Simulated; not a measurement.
Theory: DFT PBE, scalar-relativistic, plane waves, PAW. Each cell gets a short relaxation within its symmetry: 420 eV, a coarse mesh through Γ, smearing of 0.2 eV, at most 16 steps to 0.08 eV/Å and 0.8 GPa. No spin polarisation. Energies are free energies per atom, good to about 0.1 eV/atom between metallic cells, end volumes are rough, and groups of ends are read at 0.1 Å.

Two unrelaxed guesses for SiGe6:

A.

```cif
data_structure
_symmetry_space_group_name_H-M 'P-4m2'
_symmetry_Int_Tables_number 115
_cell_length_a 5.5891
_cell_length_b 5.5891
_cell_length_c 4.8749
_cell_angle_alpha 90.000
_cell_angle_beta 90.000
_cell_angle_gamma 90.000
_cell_volume 152.29
loop_
_atom_site_label
_atom_site_type_symbol
_atom_site_symmetry_multiplicity
_atom_site_Wyckoff_symbol
_atom_site_fract_x
_atom_site_fract_y
_atom_site_fract_z
_atom_site_occupancy
Si1 Si 1 a 0.00000 0.00000 0.00000 1
Ge1 Ge 4 k 0.25011 0.50000 0.55089 1
Ge2 Ge 2 g 0.00000 0.50000 0.90118 1
```

B.

```cif
data_structure
_symmetry_space_group_name_H-M 'C222'
_symmetry_Int_Tables_number 21
_cell_length_a 6.1370
_cell_length_b 8.1048
_cell_length_c 6.0142
_cell_angle_alpha 90.000
_cell_angle_beta 90.000
_cell_angle_gamma 90.000
_cell_volume 299.14
loop_
_atom_site_label
_atom_site_type_symbol
_atom_site_symmetry_multiplicity
_atom_site_Wyckoff_symbol
_atom_site_fract_x
_atom_site_fract_y
_atom_site_fract_z
_atom_site_occupancy
Si1 Si 2 c 0.50000 0.00000 0.50000 1
Ge1 Ge 8 l 0.36133 0.17804 0.85664 1
Ge2 Ge 4 i 0.00000 0.00000 0.75573 1
```

Question: Does the order of the two change on relaxation?

Answer: As given, A is lower by 0.27 eV/atom. Relaxed, B is lower by 0.27 eV/atom, so the order turns round. A goes from P-4m2 at 21.8 Å³/atom to P-4m2 at 22.5 Å³/atom and gains 0.96 eV/atom. B goes from C222 at 21.4 Å³/atom to Cmmm at 20.3 Å³/atom and gains 1.50 eV/atom. The closest pair in A goes from Ge–Ge at 2.04 Å to Ge–Ge at 2.54 Å. The closest pair in B goes from Ge–Ge at 1.80 Å to Si–Ge at 2.53 Å. At the end: counting Ge atoms around Si (those within 1.25 times the shortest such distance or 1.15 times the sum of covalent radii, 1.27 where that leaves under three; a plus sign parts nearer from farther groups; the shortest distance is added where it exceeds 1.18 times the sum of covalent radii), A has Si 4+8 from 3.0 Å and B has Si 4+4. The lowest end among all the guesses of this search lies 0.30 eV/atom under the better of the two.

Time and hardware: of two of the runs behind this (PBE cell relaxation; inputs of 7 atoms), the shorter took 62 s of wall time and the longer 2 min, on one thread of Arm Neoverse V2. Launch command: `dft run input.yaml --threads 1 --pin off --max-ram 2560MiB --backend cpu --events-out ev --progress --plain --runs-dir out`. The hosts were shared with other jobs. The program was a development build.
